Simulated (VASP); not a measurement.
Crystal: InHg.

```xyz
2
Lattice="0.0000 3.0688 3.0688 3.0688 0.0000 3.0688 3.0688 3.0688 0.0000" Properties=species:S:1:pos:R:3 pbc="T T T"
In    0.0000    0.0000    0.0000
Hg    3.0688    3.0688    3.0688
```

The cell was built by a generator and needn't be a form met in nature.

- Program: VASP 6.6.1
- Task: relaxation of cell and atoms
- Functional: revPBE
- Dispersion: D3
- Potentials or basis: VASP PAW PBE potentials, release 64 (In_d, Hg)
- Cutoff: 600 eV
- k mesh: 8 × 8 × 8
- Occupations: fermi-dirac, width 0.05 eV
- Spin: no spin polarisation

At the start: pressure -1.2 GPa; volume 28.90 Å³/atom.

**Question.** Where does the relaxation end?

**Answer.** Over 4 steps the energy falls by 6.6 meV/atom and the volume is 27.27 Å³/atom (-5.7 %); space group Fm-3m (No. 225, to 0.05 Å).

Step by step:
| step | energy change (eV) | largest force (eV/Å) | pressure (GPa) | volume (Å³) |
| --- | --- | --- | --- | --- |
| 1 | 0.0000 | 0.0000 | -1.17 | 57.80 |
| 2 | -0.0101 | 0.0000 | -0.63 | 56.05 |
| 3 | -0.0132 | 0.0000 | -0.11 | 54.79 |
| 4 | -0.0133 | 0.0000 | -0.01 | 54.53 |

Final structure:
```cif
data_structure
_symmetry_space_group_name_H-M 'P 1'
_symmetry_Int_Tables_number 1
_cell_length_a 4.2565
_cell_length_b 4.2565
_cell_length_c 4.2565
_cell_angle_alpha 60.000
_cell_angle_beta 60.000
_cell_angle_gamma 60.000
_cell_volume 54.53
loop_
_atom_site_label
_atom_site_type_symbol
_atom_site_fract_x
_atom_site_fract_y
_atom_site_fract_z
_atom_site_occupancy
In1 In 0.00000 0.00000 0.00000 1
Hg1 Hg 0.50000 0.50000 0.50000 1
```

Caveat: the PAW data sets were made with another functional, which shifts forces and pressure a little; pairwise dispersion overbinds metals, which lowers pressure and volume.

Time and hardware: the revPBE+D3 cell relaxation behind this (2 atoms in its input) took 50 s (wall time) on one MPI rank of Intel Xeon 6975P-C (Granite Rapids). The command was `mpirun -np 1 vasp_std > vasp.out`. The host was shared with other jobs, which can slow a run.
